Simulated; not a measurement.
**LuAg under compression and expansion**

```
Ag Lu
1.0
     3.56693    0.00000    0.00000
     0.00000    3.56693    0.00000
     0.00000    0.00000    3.56693
Ag Lu
1 1
Direct
  0.00000 0.00000 0.00000
  0.50000 0.50000 0.50000
```

Conventional cell: a = 3.567 Å, b = 3.567 Å, c = 3.567 Å, α = 90.00°, β = 90.00°, γ = 90.00°. Around Ag (atom 1) lie 8 Lu at 3.09 Å. Around Lu (atom 2) lie 8 Ag at 3.09 Å.

The cell was built from the CsCl type and relaxed in the same program, and has space group Pm-3m; it needn't be a known or the stable phase.

Spin–orbit coupling is left out, though it moves levels of the heavy atoms by tenths of an eV or more.

Levels of theory: DFT, PBE, all-electron LAPW, scalar-relativistic; DFT, PBE, PAW with the program's default frozen-core files, scalar-relativistic.

For LAPW: a Γ-centred 12×12×12 k mesh, Fermi–Dirac smearing of 0.08 eV, basis error target 0.25 meV/atom, no spin polarisation. PAW takes a cutoff of 420 eV at this cell. The runs share mesh, smearing and spin set-up. Plane-wave (PAW) pressures include the program's estimate of the Pulay term.

The cell above is scaled evenly, with fractional coordinates and shape held.

```csv
V/V(cell),V (Å³/atom),"P, LAPW (GPa)","P, PAW (GPa)","free energy over the lowest listed, PAW (meV/atom)"
0.9600,21.783,3.30,3.29,8.9
0.9800,22.237,?,?,?
1.0000,22.691,-0.01,-0.01,0.0
1.0200,23.145,-1.40,-1.40,2.0
1.0400,23.599,-2.65,-2.65,7.8
```

**Question.** Fill in the row V/V(cell) = 0.9800.

**Answer.** P, LAPW (GPa) = 1.55, P, PAW (GPa) = 1.55, free energy over the lowest listed, PAW (meV/atom) = 2.1.

**Question.** What do Birch–Murnaghan fits to the pressures give?

**Answer.** LAPW: V0 = 22.69 Å³/atom, B0 = 74 GPa, B0′ = 4.6; PAW: V0 = 22.69 Å³/atom, B0 = 74 GPa, B0′ = 4.6.

PAW's V0 lies 0.00 % from the all-electron value and its B0 0.0 %. Symmetry fixes shape and coordinates here, so this is the relaxed modulus.

Timing: 10 timed runs behind this (inputs of 2 atoms) took 18 s to 2.1 min of wall time each (median 65 s), on one thread of Intel Xeon at 2.5 GHz (Skylake/Cascade Lake). Launch command: `dft run input.yaml --threads 1 --pin off --max-ram 2048MiB --backend cpu --events-out ev --progress --plain --runs-dir out`. The hosts were shared, so the times are rough. The program was a development build.
